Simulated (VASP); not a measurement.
The system is YRh.

```
Y Rh
1.0
     0.00000    2.72973    2.72973
     2.72973    0.00000    2.72973
     2.72973    2.72973    0.00000
Y Rh
1 1
Cartesian
  2.7297 2.7297 2.7297
  0.0000 0.0000 0.0000
```

The cell was built by a generator and needn't be a form met in nature.

Base run:

| Quantity | Value |
| --- | --- |
| Program | VASP 6.6.1 |
| Functional | revPBE |
| Potentials or basis | VASP PAW PBE potentials, release 64 (Y_sv, Rh_pv) |
| Cutoff | 520 eV |
| k mesh | 6 × 6 × 6 |
| Occupations | fermi-dirac, width 0.1 eV |
| Spin | no spin polarisation |

Its results: band gap on the k mesh 0.64 eV, indirect (least direct gap 0.80 eV); pressure 12.1 GPa.

Q: The run is repeated on the same cell with these changes: functional from revPBE to PBE. What comes out?

A: Band gap on the k mesh 0.64 eV, indirect (least direct gap 0.80 eV); pressure 10.1 GPa.

PBE binds more tightly than revPBE, so the same cell stands under less pressure.

Caveats: the PAW data sets were made with another functional, which shifts forces and pressure a little (some runs).

A k mesh can miss the band edges.

Not every run made on this cell is shown here.

Wall times with 2 atoms in the input: PBE single point, 9.6 s; revPBE single point, 9.8 s. They ran on one MPI rank of Intel Xeon 6975P-C (Granite Rapids). Launch command: `mpirun -np 1 vasp_std > vasp.out`. The times give a sense of scale, and aren't a controlled comparison. The hosts were shared with other jobs.
